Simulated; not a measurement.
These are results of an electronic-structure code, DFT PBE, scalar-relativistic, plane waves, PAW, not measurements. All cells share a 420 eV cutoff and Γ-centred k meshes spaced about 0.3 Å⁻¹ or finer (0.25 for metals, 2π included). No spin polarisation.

A search over trial structures of Sn3P2 gave this relaxed cell.

Space group R-3m:H (No. 166). a = 4.035 Å, b = 4.035 Å, c = 26.047 Å, α = 90.00°, β = 90.00°, γ = 120.00°
```json
{"atom": "Sn", "site": "6c", "symmetry": "3m", "x": "0.3333", "y": "0.6667", "z": "0.8794"}
{"atom": "Sn", "site": "3a", "symmetry": "-3m", "x": "0.0000", "y": "0.0000", "z": "0.0000"}
{"atom": "P", "site": "6c", "symmetry": "3m", "x": "0.6667", "y": "0.3333", "z": "0.9337"}
```

Q: Is this structure dynamically stable?

A: As far as tested, yes. The phonons at Γ show no imaginary mode. (Phonon run: 12×12×12 k mesh, Gaussian smearing of 0.10 eV.) After random moves of the atoms it relaxes back. Other q points weren't tested. The optical modes at Γ run from 59 to 226 cm⁻¹. The cell is of the anti-tetradymite type. Around Sn on a site of symmetry 3m lie 3 P at 2.72 Å; Sn on a site of symmetry -3m is surrounded by 6 P at 2.90 Å; P is surrounded by 3 Sn at 2.72 Å and 3 Sn at 2.90 Å.

Phonons of metals hang on the k mesh and the smearing.

Wall-clock times, where recorded: PBE cell relaxation (5 atoms), 5 min on one thread; PBE phonon run, 12 min on 3 threads. They ran on Intel Xeon at 2.7 GHz. The times give a sense of scale, and aren't a controlled comparison. The hosts were shared, and the program was a development build.
